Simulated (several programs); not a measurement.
# Many methods on one cell: PbClBr (Janus 1T monolayer)

PbClBr (Janus 1T monolayer), relaxed with r2SCAN in the unnamed code, was computed with several methods. The sheet's in-plane cell has a = 4.399 Å, b = 4.399 Å (γ = 120.0°), and its outermost atoms lie 3.14 Å apart along the normal. Around Pb lie 3 Cl at 2.93 Å and 3 Br at 3.05 Å; around Cl lie 3 Pb at 2.93 Å; around Br lie 3 Pb at 3.05 Å. No spin polarisation. The prototype was imposed, so other structures may be more stable.

```yaml
crystal:
  lattice:
    - [4.39915, 0.00000, 0.00000]
    - [-2.19957, 3.80977, 0.00000]
    - [0.00000, 0.00000, 29.98452]
  atoms:
    - { symbol: Pb, position: [0.00000, 0.00000, 0.30285] }
    - { symbol: Cl, position: [0.33333, 0.66667, 0.35125] }
    - { symbol: Br, position: [0.66667, 0.33333, 0.24637] }
```
Two periodic directions, a and b.

Gaps and times are for a single point on this cell. Times are rough, from shared hosts (Arm Neoverse V1; Arm Neoverse V2), and each method has its own mesh and cell size. PM6 (MOPAC), PM7 (MOPAC), GFN1-xTB (tblite), GFN2-xTB (tblite) treat a cluster of cells at its zone centre, which samples few k points: where these miss a band edge, the gap comes out too large for that reason alone. Gaps from k meshes are read at a limited set of points (mesh, symmetry points, PBE's band edges), so each method's own least gap may be somewhat smaller. xTB and the PM methods were fitted mostly to molecules, and can miss a solid's gap by electronvolts. Minimal bases can be far off for gaps. Times of the plane-wave rungs are withheld (a dash), since they come from other jobs, hosts and meshes; the meshes of hybrids and Hartree-Fock don't converge their gaps to the digits shown. GLLB-SC's gap includes the derivative discontinuity. d marks a direct gap, i an indirect one (no mark: not told apart), a dash a value that wasn't computed or didn't pass its checks.

| method | kind | gap (eV) | atoms computed | processor time |
| --- | --- | --- | --- | --- |
| GFN1-xTB (tblite) | tight binding | 3.75 | cluster | – |
| GFN2-xTB (tblite) | tight binding | 5.56 | cluster | – |
| PM6 (MOPAC) | semi-empirical | 5.31 | cluster | – |
| PM7 (MOPAC) | semi-empirical | 8.36 | cluster | – |
| light PBE (260 eV, its own mesh) | light plane-wave | 2.95 i | 3 | 5.4 s |
| PBE/single zeta (GPAW) | small basis | 2.62 i | 3 | – |
| LDA | semilocal | 2.69 i | 3 | – |
| PBE | semilocal | 2.91 i | 3 | – |
| r2SCAN | semilocal | 3.34 i | 3 | – |
| PBE+SOC | semilocal | 2.36 i | 3 | – |
| GLLB-SC (GPAW) | model potential | 5.14 | 3 | – |
| HSE06 | hybrid | 3.81 i | 3 | – |
| PBE0 | hybrid | 4.51 i | 3 | – |
| r2SCAN0 | hybrid | 4.78 i | 3 | – |
| Hartree-Fock | exact exchange | 9.53 i | 3 | – |
| HSE06+SOC | hybrid | 3.22 i | 3 | – |

Against HSE06 (3.81 eV) the nearest gap at the points sampled is that of GFN1-xTB (tblite) (-0.06 eV) and the farthest that of Hartree-Fock (+5.71 eV). HSE06 is only a yardstick of convenience, and nearness to it can be luck.

Only the rows marked +SOC include spin-orbit coupling.
